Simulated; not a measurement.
# Which functional gives which lattice for GdMg3?

Starting cell:

```cif
data_structure
_symmetry_space_group_name_H-M 'Fm-3m'
_symmetry_Int_Tables_number 225
_cell_length_a 7.3100
_cell_length_b 7.3100
_cell_length_c 7.3100
_cell_angle_alpha 90.000
_cell_angle_beta 90.000
_cell_angle_gamma 90.000
_cell_volume 390.62
loop_
_atom_site_label
_atom_site_type_symbol
_atom_site_symmetry_multiplicity
_atom_site_Wyckoff_symbol
_atom_site_fract_x
_atom_site_fract_y
_atom_site_fract_z
_atom_site_occupancy
Gd1 Gd 4 a 0.00000 0.00000 0.00000 1
Mg1 Mg 4 b 0.50000 0.00000 0.00000 1
Mg2 Mg 8 c 0.25000 0.75000 0.75000 1
```

Plane waves and PAW, scalar-relativistic (no spin–orbit coupling), 6×6×6 k-mesh. Spin-polarised, started with parallel moments of up to 7.9 μB. In the setting of the table the starting cell (space group Fm-3m) has 5.169 × 5.169 × 5.169 Å, angles 60.0 / 60.0 / 60.0°. Each functional was followed to zero pressure by scaling the cell, shape and atoms held, then fitted over four more volumes within ±4 % of it.

Question: What cell, stiffness and gap does each give?

Answer: 
```csv
functional,V0 (Å³/atom),cell,B0 (GPa),B′ from the pressures,gap on the mesh,largest moment in an atom's sphere (μB),cutoff (eV)
LDA +U (Gd: 6.0 eV),23.02,"5.071 × 5.071 × 5.071 Å, angles 60.0 / 60.0 / 60.0°",44,3.6,zero (metallic on this mesh),7.14,420
revPBE + D3(BJ) +U (Gd: 6.0 eV),23.07,"5.073 × 5.073 × 5.073 Å, angles 60.0 / 60.0 / 60.0°",42,3.9,zero (metallic on this mesh),7.14,420
PBEsol + D3(BJ) +U (Gd: 6.0 eV),22.71,"5.046 × 5.046 × 5.046 Å, angles 60.0 / 60.0 / 60.0°",45,–,zero (metallic on this mesh),7.13,420
RPBE + D4 +U (Gd: 6.0 eV),24.53,"5.176 × 5.176 × 5.176 Å, angles 60.0 / 60.0 / 60.0°",41,3.5,zero (metallic on this mesh),7.17,420
rPW86-PBE + rVV10 +U (Gd: 6.0 eV),24.44,"5.170 × 5.170 × 5.170 Å, angles 60.0 / 60.0 / 60.0°",42,3.4,zero (metallic on this mesh),7.16,420
```

The volumes span 8.0 %, from PBEsol + D3(BJ) +U (Gd: 6.0 eV) to RPBE + D4 +U (Gd: 6.0 eV), and the stiffness falls as the cell grows. B′ is left blank where a third-order fit to these five points leaves it in doubt. Pairwise dispersion terms leave out the screening by a metal's electrons, and so tend to pull metals in too far.

Caveats: a switch of the dispersion coefficients is near (RPBE + D4 +U (Gd: 6.0 eV)); filled bands differ between k-points; not tested for a lower state; only parallel moments were run, and the real order may differ; state of the open shells carried from another run; the cell was built on a prototype listed for this compound, which may not be its ambient form.

Points behind the fit for RPBE + D4 +U (Gd: 6.0 eV):

```json
{"V (Å³/atom)": "23.531", "E − Emin (meV/atom)": "5.57", "P (GPa)": "1.82"}
{"V (Å³/atom)": "24.021", "E − Emin (meV/atom)": "1.40", "P (GPa)": "0.89"}
{"V (Å³/atom)": "24.511", "E − Emin (meV/atom)": "0.00", "P (GPa)": "0.03"}
{"V (Å³/atom)": "25.001", "E − Emin (meV/atom)": "1.14", "P (GPa)": "-0.75"}
{"V (Å³/atom)": "25.492", "E − Emin (meV/atom)": "4.59", "P (GPa)": "-1.46"}
```

The five functionals fall into two groups: RPBE + D4 and rPW86-PBE + rVV10 stay close to the starting lattice, while the other three contract it. All describe a soft metal, as expected when bonding rests on delocalised Mg s,p and Gd 5d,6s electrons at low density. Expansion dilutes these electrons and generally lowers the stiffness, but volume alone does not fix it: revPBE + D3(BJ) and rPW86-PBE + rVV10 both give 42 GPa at clearly different volumes.

The Gd moment barely changes, from 7.13 to 7.17 μB, which fits a half-filled, core-like 4f shell with a small added polarisation of the 5d electrons. The spread in volume therefore probably reflects how each combination of exchange-correlation and dispersion treats the valence bonding, not a change in 4f occupation. Closeness to the starting cell does not by itself make a functional more accurate, since the origin of that lattice constant is not given. Because every row uses the same U, its influence on the lattice remains open.

Cost: 32 of the runs behind this (inputs of 4 atoms) took 1.4 to 5 s of wall time each (median 4 s), on 4 threads of Arm Neoverse V1. Of these: PBE+U single point (2 runs), 1.4 to 2.3 s each; LDA+U single point (6 runs), 2.5 to 4.2 s each. Launch command: `dft run input.yaml --threads 4 --pin off --max-ram 6144MiB --backend cpu --events-out ev --progress --plain --runs-dir out`. Each time covers all that its run computed. The hosts were shared with other jobs. The program was a development build.
